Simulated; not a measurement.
Method: DFT PBE, scalar-relativistic, plane waves, PAW. All cells share a 420 eV cutoff and Γ-centred k meshes spaced at most about 0.3 Å⁻¹ (about 0.25 or finer for metals, 2π included). No spin polarisation.

These are static total energies at zero pressure.

Question: Which of these relaxed structures of ScB2N3 is the lowest in energy?
1.

```xyz
6
Lattice="4.5606 0.0000 0.0000 -2.2803 3.9496 0.0000 0.0000 0.0000 3.0997" Properties=species:S:1:pos:R:3 pbc="T T T"
Sc    0.0000    0.0000    1.5498
B     0.0000    2.6330    0.0000
B     2.2803    1.3165    0.0000
N     1.6360    0.0000    0.0000
N    -0.8180    1.4168    0.0000
N     1.4623    2.5328    0.0000
```

2.

```xyz
6
Lattice="2.4478 1.4133 3.7033 -2.4478 1.4133 3.7033 0.0000 -2.8265 3.7033" Properties=species:S:1:pos:R:3 pbc="T T T"
Sc    0.0000    0.0000    0.0000
B     0.0000    0.0000    8.9448
B     0.0000    0.0000    2.1651
N    -1.2239    0.7066    1.8516
N     1.2239    0.7066    1.8516
N     0.0000   -1.4133    1.8516
```

Answer: 1. The other, cell 2, lies 0.89 eV/atom higher. Forms: cell 1 P-62m; cell 2 R-3m. Both come from invented guesses.

Cells relaxed within their symmetry can be saddle points. Some structure types and database cells were kept out of the candidates from the start, so a known form may be missing.
